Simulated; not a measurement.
The elements of this relaxed trial crystal are hidden behind letters.

```
lattice vectors (Å)
   0.0000    4.3510    4.4344
   2.5352    0.0000    4.4344
   2.5352    4.3510    0.0000
fractional positions
X 0.7500 0.7500 0.7500
Z 0.0000 0.0000 0.0000
Q 0.3336 0.6664 0.3336
Q 0.6664 0.3336 0.6664
Q 0.4118 0.0882 0.4118
Q 0.0882 0.4118 0.0882
```

Level of theory: DFT PBE, scalar-relativistic, plane waves, PAW. Plane waves to 420 eV, a 10×10×10 mesh through Γ for the 6-atom cell and 0.10 eV Gaussian smearing; no spin polarisation.

| Quantity | Value |
| --- | --- |
| Space group | F222 (No. 22) |
| Conventional cell | a = 5.070 Å, b = 8.702 Å, c = 8.869 Å |
| Volume per atom | 16.30 Å³ |
| Density | 8.82 g/cm³ |
| Energy over the elements | −0.31 eV/atom |
| Gap on the 10×10×10 mesh of the 6-atom cell | 0 eV (a metal) |

Energies are uncorrected and count from the elements' standard states at the same level.

Q: X is a d-block element of period 4, Z is a d-block element of period 6 and Q is a p-block element of period 4. Which elements are they?

A: X = Ti, Z = Ta, Q = Ge, so the formula is TaTiGe4. Density times volume gives a mean mass of 8.82 × 16.30/1.6605 = 86.6 u per atom, and this set has 86.6 u. Ti has 4 Ge at 2.66 Å, 6 Ge at 2.90–2.94 Å and 4 Ta at 3.35 Å; around Ta lie 4 Ge at 2.67 Å, 6 Ge at 2.90–2.92 Å and 4 Ti at 3.35 Å; Ge on its first site is surrounded by 2 Ge at 2.64 Å, 2 Ti at 2.66 Å, 3 Ge at 2.90–2.92 Å, 3 Ta at 2.90–2.92 Å and 4 Ge at 3.33–3.38 Å; 1 more site not described. Other sets within the hints have nearly the same mass, so mass alone doesn't settle it; this one was computed.

These runs have no spin–orbit coupling, which can matter for Ta. A structure relaxed within its symmetry needn't be a true minimum.

Wall-clock times with 6 atoms in the input, where recorded: PBE single point (2 runs), 9.7 to 47 s each; PBE cell relaxation (2 runs), 74 s to 7.4 min each. They ran on one thread of Intel Xeon Platinum 8259CL (Skylake/Cascade Lake). Launch command: `dft run input.yaml --threads 1 --pin off --max-ram 2560MiB --backend cpu --events-out ev --progress --plain --runs-dir out`. This isn't a like-for-like benchmark. The hosts were shared, so the times are rough. The program was a development build.
